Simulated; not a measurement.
Geometry optimisation: input, command and trajectory.

```yaml
crystal:
  lattice:
    - [-3.1592934, -3.1592934, 3.1592934]
    - [-3.1592934, 3.1592934, -3.1592934]
    - [1.5796467, -4.7389401, -4.7389401]
  atoms:
    - { symbol: Ti, position: [0.1709848109, 0.1685439589, 0.6720749298] }
    - { symbol: Ti, position: [0.8354727961, 0.8300487746, 0.3327099349] }
    - { symbol: Ti, position: [0.4979383763, 0.5031812692, 0.999192533] }
    - { symbol: Ti, position: [0.499485108, 0.0010959462, 0.0030394426] }
    - { symbol: Cr, position: [0.6671641617, 0.6662644843, 0.667426615], spin: -3.0 }
    - { symbol: Cr, position: [0.6618784563, 0.1624305851, 0.6678457655], spin: -3.0 }
    - { symbol: Cr, position: [0.3345190714, 0.3300949233, 0.3342889585], spin: 3.0 }
    - { symbol: Cr, position: [0.9977234959, 0.0005377071, 0.0004445268], spin: -3.0 }
    - { symbol: Nb, position: [0.160986213, 0.6645403663, 0.66292658] }
    - { symbol: Nb, position: [0.3322194666, 0.8362922224, 0.3298312414] }
    - { symbol: Nb, position: [0.8355359057, 0.3347964903, 0.3352479289] }
    - { symbol: Nb, position: [0.9982218014, 0.500079986, 0.9994568432] }
  symmetry: { detect: false }
basis:
  ecutwfc: 420
kpoints:
  mp_grid: { grid: [3, 3, 2], shift: [0.0, 0.0, 0.5] }
hamiltonian:
  xc: pbe
scf:
  occupations: { method: gaussian, width: 0.1 }
  lower_state_search: "off"
output:
  forces: true
  stress: true
  eigenvalues: true
  populations: true
magnetization:
  spin_polarized: true
relax:
  adjacent_minimum: "off"
  f_tol: 0.04
  max_steps: 50
  cell: { stress_tol: 0.3 }
```

```bash
dft run input.yaml --threads 4 --pin off --max-ram 9216MiB --backend cpu --events-out ev --progress --plain --runs-dir out
```

Theory: DFT PBE, scalar-relativistic, plane waves, PAW.

Of 10 frames 9 are shown, positions in Å and forces in eV/Å; the SCF threshold varies from step to step. Steps run on the plane waves of an earlier cell, with a Pulay correction in the pressure. The basis is chosen afresh for the last frame, the zero of the energies, and at times for earlier ones too; energy and pressure can step there, also at an unchanged geometry. Where two frames share a geometry here, they differ by under 2 meV/atom and 0.3 GPa.

```xyz
12
Lattice="-3.1593 -3.1593 3.1593 -3.1593 3.1593 -3.1593 1.5796 -4.7389 -4.7389" Properties=species:S:1:pos:R:3:forces:R:3 pbc="T T T" step=1 free_energy_over_end_meV_per_atom=21.78 pressure_GPa=-1.08
Ti   -0.0110   -3.1926   -3.1772    0.2175    0.0444    0.1850
Ti   -4.7363   -1.5938   -1.5596   -0.0988    0.3027   -0.3774
Ti   -1.5845   -4.7185   -4.7517    0.0519   -0.2187    0.1675
Ti   -1.5767   -1.5890    1.5602   -0.3237    0.5015    0.3192
Cr   -3.1584   -3.1657   -3.1601    0.1820    0.1775   -0.1577
Cr   -1.5493   -4.7428   -1.5870   -0.2486    0.0474    0.0185
Cr   -1.5717   -1.5982   -1.5702   -0.0510    0.0052    0.1168
Cr   -3.1531   -3.1525    3.1483   -0.1682   -0.1151   -0.0350
Nb   -1.5609   -1.5507   -4.7324   -0.1639   -0.2029   -0.1808
Nb   -3.1707    0.0295   -3.1556   -0.1458   -0.6795   -0.3236
Nb   -3.1679   -3.1707   -0.0067    0.4255   -0.3765   -0.1476
Nb   -3.1548   -6.3101   -3.1626    0.3228    0.5142    0.4150
12
Lattice="-3.1238 -3.1278 3.1295 -3.1486 3.1118 -3.1704 1.5254 -4.7024 -4.7414" Properties=species:S:1:pos:R:3:forces:R:3 pbc="T T T" step=2 free_energy_over_end_meV_per_atom=9.29 pressure_GPa=0.37
Ti   -0.0136   -3.1589   -3.1511   -0.2045    0.0454   -0.1277
Ti   -4.7213   -1.5633   -1.6323    0.0802   -0.1273    0.0682
Ti   -1.5965   -4.7002   -4.7533    0.0127    0.0603   -0.0290
Ti   -1.6159   -1.5352    1.6054   -0.0366   -0.0213    0.1476
Cr   -3.1489   -3.1049   -3.2404    0.0244   -0.1237    0.1393
Cr   -1.6177   -4.6756   -1.6142    0.2793   -0.1118   -0.0096
Cr   -1.5746   -1.5981   -1.5674    0.0072   -0.0236   -0.0307
Cr   -3.1470   -3.1539    3.1434    0.0002    0.1082   -0.1559
Nb   -1.5759   -1.5791   -4.7924   -0.0951   -0.0600    0.1780
Nb   -3.1778   -0.0668   -3.2096   -0.0167    0.1450   -0.0952
Nb   -3.1155   -3.1925   -0.0643    0.0196    0.2032   -0.1217
Nb   -3.1150   -6.2244   -3.1566   -0.0708   -0.0945    0.0367
12
Lattice="-3.1280 -3.1340 3.0988 -3.1769 3.1128 -3.1689 1.5077 -4.7091 -4.7126" Properties=species:S:1:pos:R:3:forces:R:3 pbc="T T T" step=3 free_energy_over_end_meV_per_atom=6.21 pressure_GPa=-0.01
Ti   -0.0455   -3.1656   -3.1441   -0.1185    0.0726   -0.0123
Ti   -4.7483   -1.5738   -1.6612    0.1072   -0.1134    0.0182
Ti   -1.6308   -4.7137   -4.7391   -0.0265    0.0414   -0.0090
Ti   -1.6263   -1.5336    1.6109   -0.0193   -0.0493    0.0789
Cr   -3.1760   -3.1474   -3.2085    0.0729    0.1209   -0.0429
Cr   -1.6018   -4.7077   -1.6058   -0.0417   -0.0167    0.0067
Cr   -1.5874   -1.5868   -1.5908   -0.0738   -0.0711    0.0486
Cr   -3.1552   -3.1511    3.0957    0.0170    0.0734   -0.0548
Nb   -1.6319   -1.5921   -4.7500    0.0629   -0.0313    0.0256
Nb   -3.2208   -0.0483   -3.2261    0.0815    0.0058    0.0081
Nb   -3.1155   -3.1801   -0.1018   -0.0767    0.0811   -0.0105
Nb   -3.1570   -6.2318   -3.1466    0.0151   -0.1134   -0.0566
12
Lattice="-3.0719 -3.1315 3.0333 -3.2288 3.1167 -3.2050 1.4352 -4.7207 -4.6740" Properties=species:S:1:pos:R:3:forces:R:3 pbc="T T T" step=4 free_energy_over_end_meV_per_atom=2.83 pressure_GPa=0.71
Ti   -0.1389   -3.1550   -3.1171    0.0126   -0.0116   -0.0169
Ti   -4.7252   -1.5970   -1.7604   -0.0417   -0.0023    0.0948
Ti   -1.7016   -4.7215   -4.7494    0.0274   -0.0111   -0.0645
Ti   -1.6101   -1.5375    1.6010    0.1088    0.0469   -0.0344
Cr   -3.1991   -3.1327   -3.2481   -0.0260    0.0196   -0.0010
Cr   -1.6251   -4.7186   -1.6170   -0.0761   -0.0124   -0.0443
Cr   -1.6308   -1.6012   -1.6159   -0.0917   -0.0279   -0.0329
Cr   -3.1003   -3.1350    3.0162    0.1065   -0.0050    0.0993
Nb   -1.7042   -1.5912   -4.7633   -0.0282   -0.0235   -0.0785
Nb   -3.2542   -0.0401   -3.2759   -0.0107    0.0910    0.0985
Nb   -3.1113   -3.1828   -0.1487    0.0582   -0.0169   -0.0045
Nb   -3.1977   -6.2520   -3.1960   -0.0389   -0.0468   -0.0157
12
Lattice="-3.0756 -3.1351 3.0351 -3.2439 3.1234 -3.2150 1.4362 -4.7360 -4.6876" Properties=species:S:1:pos:R:3:forces:R:3 pbc="T T T" step=5 free_energy_over_end_meV_per_atom=1.95 pressure_GPa=-0.32
Ti   -0.1477   -3.1627   -3.1310    0.0032   -0.0208    0.0179
Ti   -4.7442   -1.6029   -1.7573   -0.0439    0.0306    0.0413
Ti   -1.7065   -4.7393   -4.7752    0.0276   -0.0286   -0.0303
Ti   -1.5956   -1.5316    1.5945    0.0280    0.0698   -0.0177
Cr   -3.2143   -3.1321   -3.2658   -0.0381   -0.0612    0.0139
Cr   -1.6389   -4.7289   -1.6319   -0.0021   -0.0049   -0.0210
Cr   -1.6507   -1.6138   -1.6251   -0.0573   -0.0275   -0.0636
Cr   -3.0845   -3.1327    3.0292    0.0932    0.0284    0.0852
Nb   -1.7150   -1.5938   -4.7861   -0.0268   -0.0237   -0.0247
Nb   -3.2707   -0.0394   -3.2794   -0.0007    0.0504    0.0143
Nb   -3.1204   -3.1946   -0.1503    0.0307   -0.0211   -0.0189
Nb   -3.2059   -6.2757   -3.2151   -0.0138    0.0087    0.0037
12
Lattice="-3.0843 -3.1297 3.0392 -3.2397 3.1171 -3.2073 1.4455 -4.7340 -4.6950" Properties=species:S:1:pos:R:3:forces:R:3 pbc="T T T" step=6 free_energy_over_end_meV_per_atom=1.03 pressure_GPa=-0.15
Ti   -0.1442   -3.1651   -3.1351    0.0033   -0.0181    0.0207
Ti   -4.7581   -1.5973   -1.7320   -0.0106    0.0299   -0.0218
Ti   -1.6935   -4.7461   -4.7898   -0.0144   -0.0150    0.0223
Ti   -1.5823   -1.5119    1.5888   -0.0306    0.0332   -0.0305
Cr   -3.2221   -3.1387   -3.2659   -0.0439   -0.0582    0.0012
Cr   -1.6433   -4.7257   -1.6398    0.0302   -0.0129    0.0138
Cr   -1.6685   -1.6258   -1.6382   -0.0076   -0.0198   -0.0378
Cr   -3.0570   -3.1084    3.0593    0.0584    0.0631    0.0318
Nb   -1.7117   -1.5995   -4.7876   -0.0015    0.0052    0.0405
Nb   -3.2743   -0.0365   -3.2671    0.0204   -0.0191   -0.0452
Nb   -3.1259   -3.1979   -0.1481   -0.0202   -0.0043    0.0003
Nb   -3.1972   -6.2769   -3.2145    0.0164    0.0160    0.0045
12
Lattice="-3.0958 -3.1205 3.0544 -3.2278 3.1033 -3.2036 1.4561 -4.7304 -4.7231" Properties=species:S:1:pos:R:3:forces:R:3 pbc="T T T" step=7 free_energy_over_end_meV_per_atom=0.38 pressure_GPa=-0.16
Ti   -0.1361   -3.1746   -3.1459    0.0289    0.0033   -0.0135
Ti   -4.7670   -1.5880   -1.7178    0.0226    0.0182   -0.0395
Ti   -1.6866   -4.7501   -4.8171   -0.0722    0.0120    0.0352
Ti   -1.5705   -1.4846    1.5793   -0.0297   -0.0240   -0.0401
Cr   -3.2377   -3.1582   -3.2774   -0.0277    0.0103   -0.0377
Cr   -1.6441   -4.7267   -1.6474    0.0411   -0.0233    0.0250
Cr   -1.6864   -1.6437   -1.6617    0.0178    0.0009    0.0036
Cr   -3.0140   -3.0569    3.1078   -0.0040    0.0303   -0.0069
Nb   -1.7026   -1.6156   -4.7947    0.0019    0.0160    0.0529
Nb   -3.2670   -0.0395   -3.2723   -0.0142   -0.0514   -0.0267
Nb   -3.1383   -3.1990   -0.1472    0.0047    0.0197    0.0490
Nb   -3.1848   -6.2754   -3.2196    0.0308   -0.0119   -0.0013
12
Lattice="-3.0976 -3.1146 3.0604 -3.2204 3.0958 -3.2020 1.4593 -4.7229 -4.7312" Properties=species:S:1:pos:R:3:forces:R:3 pbc="T T T" step=8 free_energy_over_end_meV_per_atom=0.09 pressure_GPa=0.06
Ti   -0.1233   -3.1734   -3.1530    0.0164   -0.0013   -0.0069
Ti   -4.7612   -1.5844   -1.7143    0.0200    0.0006   -0.0205
Ti   -1.6989   -4.7383   -4.8167   -0.0439    0.0210    0.0286
Ti   -1.5698   -1.4769    1.5687   -0.0066   -0.0165   -0.0053
Cr   -3.2469   -3.1570   -3.2867   -0.0085    0.0061   -0.0338
Cr   -1.6354   -4.7269   -1.6450    0.0215   -0.0097    0.0234
Cr   -1.6852   -1.6433   -1.6648    0.0018   -0.0021    0.0155
Cr   -3.0009   -3.0371    3.1216   -0.0062    0.0090   -0.0127
Nb   -1.6957   -1.6174   -4.7926   -0.0001    0.0027    0.0177
Nb   -3.2617   -0.0440   -3.2748    0.0131   -0.0274   -0.0178
Nb   -3.1337   -3.1944   -0.1401   -0.0273    0.0289    0.0120
Nb   -3.1796   -6.2705   -3.2151    0.0197   -0.0114   -0.0002
12
Lattice="-3.0966 -3.1108 3.0549 -3.2239 3.0930 -3.2001 1.4578 -4.7266 -4.7332" Properties=species:S:1:pos:R:3:forces:R:3 pbc="T T T" step=10 free_energy_over_end_meV_per_atom=0.00 pressure_GPa=0.06
Ti   -0.1152   -3.1783   -3.1564    0.0004   -0.0097   -0.0041
Ti   -4.7567   -1.5811   -1.7270   -0.0056   -0.0189    0.0242
Ti   -1.7230   -4.7319   -4.8089    0.0054    0.0011   -0.0077
Ti   -1.5695   -1.4746    1.5564    0.0035    0.0035    0.0053
Cr   -3.2630   -3.1617   -3.3041    0.0035    0.0200    0.0045
Cr   -1.6279   -4.7342   -1.6390   -0.0061   -0.0056   -0.0148
Cr   -1.6900   -1.6448   -1.6663    0.0030    0.0129    0.0166
Cr   -2.9902   -3.0278    3.1182   -0.0024    0.0019   -0.0019
Nb   -1.6983   -1.6250   -4.7903    0.0070   -0.0009   -0.0161
Nb   -3.2584   -0.0469   -3.2828   -0.0341   -0.0021    0.0102
Nb   -3.1381   -3.1899   -0.1420    0.0327    0.0010   -0.0039
Nb   -3.1804   -6.2776   -3.2119   -0.0073   -0.0031   -0.0122
```

It took 10 min on 4 threads of AMD EPYC 7R43 64-Core Processor (Zen 3), on a shared host, peak memory 1.6 GiB.

The state reached may not be the lowest one. The k mesh is coarse.